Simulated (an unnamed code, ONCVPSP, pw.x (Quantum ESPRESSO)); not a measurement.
From atom to crystal: ONCV potential for Mg

ONCVPSP 4.0.1.1 (patched build) input, shortened (lines: element, Z, core and valence counts, functional; n l f; lmax; l rc ep ncon nbas qcut; lloc lpopt rc5 dvloc0; l nproj debl; icmod fcfact rcfact), PBE, scalar-relativistic:

```
  Mg 12.00    3    2        4      upf
    1    0    2.00
    2    0    2.00
    2    1    6.00
    3    0    1.50
    3    1    0.50
    2
    0    2.10    0.00    4    7    3.70
    1    3.35    0.00    4    9    2.90
    2    3.25    0.38    4    7    2.90
    0    5    2.10    0.00
    0    0    3.40
    1    2    2.10
    2    2    2.80
    0    0.00    0.00
```

Atomic tests: cutoffs needed: 4.1 Ha and 5.6 Ha (the cutoffs (Ha) at which the residual kinetic energy of the hardest occupied pseudo-wave falls to 1 and 0.1 mHa per electron) The cutoffs count occupied waves only; projector 2 of the d channel, the hardest unoccupied one, needs 21 Ha at the loose tolerance.; ghost test: no bound ghost flagged; no localised positive-energy state flagged; largest excitation error: +52 meV (all-electron minus pseudo) for 3s0 3p2, out of 4 test configurations.

Crystal test: bcc Mg in pw.x 7.5, no spin, 13³ k-points, Fermi–Dirac smearing 0.01 Ry, cutoffs 35/140 Ry. The reference is all-electron LAPW (unnamed code) with the same functional, mesh and smearing; V0 and B0 come from Birch–Murnaghan fits to the pressures at five volumes. Errors are pseudo minus all-electron; Δ is the rms difference of the E(V) curves that follow from these fits, minima aligned, over ±6 % about the mean V0. Mesh and smearing are coarse, so the numbers serve the comparison and aren't converged zero-temperature values; the lattice is a test structure that the element need not adopt.

All-electron: a0 = 3.583 Å (V0 = 22.99 Å³/atom), B0 = 34.7 GPa.

How far does the potential miss the all-electron equation of state?

mean pressure error (GPa): +0.82; a0 (Å): 3.611; a0 error (%): +0.78; B0 error (%): -4.9; Δ (meV/atom): 4.0. The largest radius (3.35 bohr) exceeds half the bond length (2.93 bohr), so the spheres overlap, which is one possible source of error among others. This is a poor potential for the solid.

| V (Å³/atom) | P all-electron (GPa) | P pseudo (GPa) |
| --- | --- | --- |
| 21.727 | 2.20 | 3.09 |
| 22.298 | 1.13 | 1.99 |
| 22.870 | 0.19 | 1.00 |
| 23.442 | -0.65 | 0.14 |
| 24.014 | -1.38 | -0.64 |

At the middle volume, how do free energy and pressure move when the wave cutoff is lowered (ecutrho kept at four times it)?

```tsv
cutoff (Ry)	shift of F (meV/atom)	shift of P (GPa)
16	+0.7	+0.01
21	+0.5	+0.00
28	+0.2	+0.00
```

The run at the middle volume (84 k-points, 6 iterations) took about 7.1 s on one core of a shared host (Neoverse-N1, 64 threads, 124 GiB, load 58).
